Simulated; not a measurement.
**How long does this run take?**

```yaml
crystal:
  lattice:
    - [0.0, 5.175, 5.175]
    - [5.175, 0.0, 5.175]
    - [5.175, 5.175, 0.0]
  atoms:
    - { symbol: K, position: [0.25, 0.25, 0.25] }
    - { symbol: K, position: [0.75, 0.75, 0.75] }
    - { symbol: Pt, position: [0.0, 0.0, 0.0] }
    - { symbol: Br, position: [0.7590520202, 0.2409479798, 0.2409479798] }
    - { symbol: Br, position: [0.2409479798, 0.7590520202, 0.2409479798] }
    - { symbol: Br, position: [0.2409479798, 0.7590520202, 0.7590520202] }
    - { symbol: Br, position: [0.7590520202, 0.2409479798, 0.7590520202] }
    - { symbol: Br, position: [0.2409479798, 0.2409479798, 0.7590520202] }
    - { symbol: Br, position: [0.7590520202, 0.7590520202, 0.2409479798] }
kpoints:
  mp_grid: { grid: [3, 3, 3] }
scf:
  occupations: { method: fixed }
hamiltonian:
  xc: pbe
  pseudopotentials: { kind: paw }
output:
  forces: true
  efg:
    quadrupole_moments_barn: { K: 0.0603, Br: 0.2579 }
    contact_densities: true
  core_levels:
    shells: { Br: "3d", K: "2p", Pt: "4f" }
    counted_from: valence_top
    eps_inf: [4.246, 4.246, 4.246]
```

```sh
dft run input.yaml --threads 1 --pin off --max-ram 2560MiB --backend cpu --events-out ev --progress --plain --runs-dir out
```

It runs on 1 thread of AMD EPYC 9R45 (Zen 5) (x86_64; 90 cores open to the job, memory cap 2.5 GiB, no GPU), a shared host with a load of 0.5 a core.

Question: How much time and memory should be set aside?

Answer: About 25 s of wall time (25 s of CPU time) and 0.79 GiB. The run holds 78 valence electrons in 48 bands, about 5521 plane waves a k-point and 4 irreducible k-points, and took 7 SCF iterations for the ground state, and 3 further spin-resolved or lower-symmetry cells with a core hole. Times on a shared host vary by tens of per cent.
